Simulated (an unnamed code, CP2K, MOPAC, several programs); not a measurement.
What each method gives for In₃Sb₂N (ordering on zincblende)

An ordered 6-atom cell of In₃Sb₂N on the zincblende lattice (Imm2), relaxed with r2SCAN in the unnamed code, was computed with several methods. Space group Imm2 (No. 44), orthorhombic; conventional cell a = 4.211 Å, b = 12.906 Å, c = 5.997 Å, 27.16 Å³ an atom. N has 4 In at 2.16–2.34 Å; In has 2 N at 2.34 Å and 2 Sb at 2.84 Å; Sb has 4 In at 2.80–2.84 Å; In has 1 N at 2.16 Å and 3 Sb at 2.80–2.84 Å. No spin polarisation. The prototype was imposed, so other structures may be more stable.

```cif
data_structure
_symmetry_space_group_name_H-M 'P 1'
_symmetry_Int_Tables_number 1
_cell_length_a 7.4207
_cell_length_b 7.4207
_cell_length_c 7.4207
_cell_angle_alpha 147.032
_cell_angle_beta 59.173
_cell_angle_gamma 132.336
_cell_volume 162.97
loop_
_atom_site_label
_atom_site_type_symbol
_atom_site_fract_x
_atom_site_fract_y
_atom_site_fract_z
_atom_site_occupancy
N1 N 0.00398 0.00398 0.00000 1
In1 In 0.17369 0.67369 0.50000 1
Sb1 Sb 0.32824 0.99155 0.33668 1
In2 In 0.65813 0.79461 0.86352 1
Sb2 Sb 0.65487 0.99155 0.66332 1
In3 In 0.93109 0.79461 0.13648 1
```

Gaps and times are for a single point on this cell; volume and bulk modulus come from each method's own relaxation or energy curve at fixed shape, which is too stiff where a cell has free coordinates or axes. Times are rough, from shared hosts (Arm Neoverse V2), and each method has its own mesh and cell size. A double dagger marks a value from a curve with shape and coordinates held. PM6 (MOPAC), PM7 (MOPAC) treat a cluster of cells at its zone centre, which samples few k points: where these miss a band edge, the gap comes out too large for that reason alone. Gaps from k meshes are read at a limited set of points (mesh, symmetry points, PBE's band edges), so each method's own least gap may be somewhat smaller. xTB and the PM methods were fitted mostly to molecules, and can miss a solid's gap by electronvolts. Minimal bases can be far off for gaps. d marks a direct gap, i an indirect one (no mark: not told apart), a dash a value that wasn't computed or didn't pass its checks.

| method | kind | gap (eV) | own volume (Å³/atom) | bulk modulus (GPa) | atoms computed | processor time |
| --- | --- | --- | --- | --- | --- | --- |
| PM7 (MOPAC) | semi-empirical | 4.24 | 26.19‡ | 105‡ | 48 | – |
| PM6 (MOPAC) | semi-empirical | 6.29 | – | – | 48 | – |
| light PBE (260 eV, its own mesh) | light plane-wave | overlap 0.30 | – | – | 6 | 9.3 s |
| PBE/SZV (CP2K) | small basis | overlap 0.23 | 29.15‡ | 52‡ | 6 | – |
| PBE | semilocal | overlap 0.29 | 28.09 | 52‡ | 6 | 79 s |
| PBE/DZVP (CP2K) | small basis | overlap 0.31 | 28.43‡ | 52‡ | 6 | – |
| r2SCAN | semilocal | overlap 0.40 | 27.16 | 62‡ | 6 | 2.4 min |

Volumes against r2SCAN's: PBE +3.4 %.

Runs without a result: GFN1-xTB (tblite) (single point), GFN2-xTB (tblite) (single point).

With PBE and r2SCAN the bands overlap or touch, or nearly. Semilocal functionals can close a real gap, so this doesn't show a metal; small gaps of other methods may in turn close between the points read or with spin-orbit coupling, and the solid may be a semimetal.

No spin-orbit coupling is included; it can move band edges with weight on the heavy atoms by tenths of an eV.
